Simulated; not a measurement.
PtRh:

```
Rh Pt
1.0
     0.00000    2.43486    2.43486
     2.43486    0.00000    2.43486
     2.43486    2.43486    0.00000
Rh Pt
1 1
Cartesian
  2.4349 2.4349 2.4349
  0.0000 0.0000 0.0000
```

The cell was built by a generator and needn't be a form met in nature.

```yaml
Program: an electronic-structure code
Task: relaxation of cell and atoms
Functional: revPBE
Potentials_or_basis: built-in PAW
Cutoff: "420 eV (not typed: the program's choice for these potentials)"
k_mesh: 9 × 9 × 9
Occupations: fermi-dirac, width 0.05 eV
Spin: no spin polarisation
```

At the start: volume 14.44 Å³/atom.

Q: Where does the relaxation end?

A: It ends after 8 steps and the volume is 17.51 Å³/atom (+21.3 %); space group Fm-3m (No. 225, to 0.05 Å).

Step by step:
| step | energy change (eV) | largest force (eV/Å) | volume (Å³) |
| --- | --- | --- | --- |
| 1 | 0.0000 | 0.0000 | 28.87 |
| 2 | -0.8153 | 0.0000 | 33.30 |
| 3 | -0.8601 | 0.0000 | 34.47 |
| 4 | -0.8643 | 0.0000 | 34.95 |
| 5 | -0.8643 | 0.0000 | 35.00 |
| 6 | -0.8692 | 0.0000 | 35.00 |
| 7 | -0.8692 | 0.0000 | 35.03 |
| 8 | -0.8693 | 0.0000 | 35.03 |

Final structure:
```yaml
crystal:
  lattice:
    - [0.00000, 2.59692, 2.59692]
    - [2.59692, 0.00000, 2.59692]
    - [2.59692, 2.59692, 0.00000]
  atoms:
    - { symbol: Rh, position: [0.50000, 0.50000, 0.50000] }
    - { symbol: Pt, position: [0.00000, 0.00000, 0.00000] }
```

Caveat: the volume moved by over 15 %; the plane-wave basis is chosen anew once the cell has moved, so the energies of steps on either side of that aren't comparable; the PAW data sets come from PBE, with cores solved anew for the run's functional, which leaves a small shift of forces and pressure.

Cost: the revPBE cell relaxation behind this (2 atoms in its input) took 7 s of wall time on 2 threads of Arm Neoverse V1, with a peak memory of 0.32 GiB. Launch command: `dft run input.yaml --threads 2 --pin off --max-ram 5632MiB --backend cpu --events-out ev --progress --plain --runs-dir out`. The host was shared, so the time is rough. The program was a development build.
